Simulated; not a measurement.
The calculation used DFT PBE, scalar-relativistic, plane waves, PAW. All cells share a 420 eV cutoff and Γ-centred k meshes spaced at most about 0.3 Å⁻¹ (about 0.25 or finer for metals, 2π included). No spin polarisation.

Temperature and zero-point effects are left out.

Two relaxed structures of Ta6Mo:

A.

```
Ta Mo
1.0
     0.00000    4.11057    4.11057
     4.11057    0.00000    4.11057
     4.11057    4.11057    0.00000
Ta Mo
6 1
Direct
  0.50000 0.00000 0.00000
  0.00000 0.50000 0.50000
  0.00000 0.50000 0.00000
  0.50000 0.00000 0.50000
  0.00000 0.00000 0.50000
  0.50000 0.50000 0.00000
  0.50000 0.50000 0.50000
```

B.

```
Ta Mo
1.0
     2.33559    1.34845    6.61832
    -2.33559    1.34845    6.61832
     0.00000   -2.69690    6.61832
Ta Mo
6 1
Direct
  0.85916 0.85916 0.85916
  0.56978 0.56978 0.56978
  0.14083 0.14083 0.14083
  0.43023 0.43023 0.43023
  0.71271 0.71271 0.71271
  0.28729 0.28729 0.28729
  0.00000 0.00000 0.00000
```

Question: Which form is favoured at zero pressure, and by what margin per atom?

Answer: B is lower, by 0.64 eV/atom. A has space group Fm-3m (No. 225), 19.8 Å³/atom and no gap on its mesh; B has Ta and Mo ordered on bcc sites, space group R-3m (No. 166), 17.9 Å³/atom and no gap. Counting all near atoms (those within 1.25 times the shortest distance at each site; a plus sign parts nearer from farther groups), A has Ta 10, Mo 12 and B has Ta 8+6, Mo 8+6. The denser one is the lower, and pressure would at first widen the difference. In A, Ta is surrounded by 2 Mo at 2.91 Å and 8 Ta at 2.91 Å; around Mo lie 12 Ta at 2.91 Å. In B, Ta on its first site has 1 Mo at 2.80 Å, 7 Ta at 2.83–2.91 Å and 6 Ta at 3.29–3.30 Å; Ta on its second site is surrounded by 8 Ta at 2.77–2.88 Å, 3 Ta at 3.30 Å and 3 Mo at 3.31 Å; Mo has 8 Ta at 2.80–2.85 Å and 6 Ta at 3.31 Å; 1 more site not described. Both come from invented guesses.

Spin–orbit coupling, which can matter for Ta, is left out. Cells relaxed within their symmetry can be saddle points.
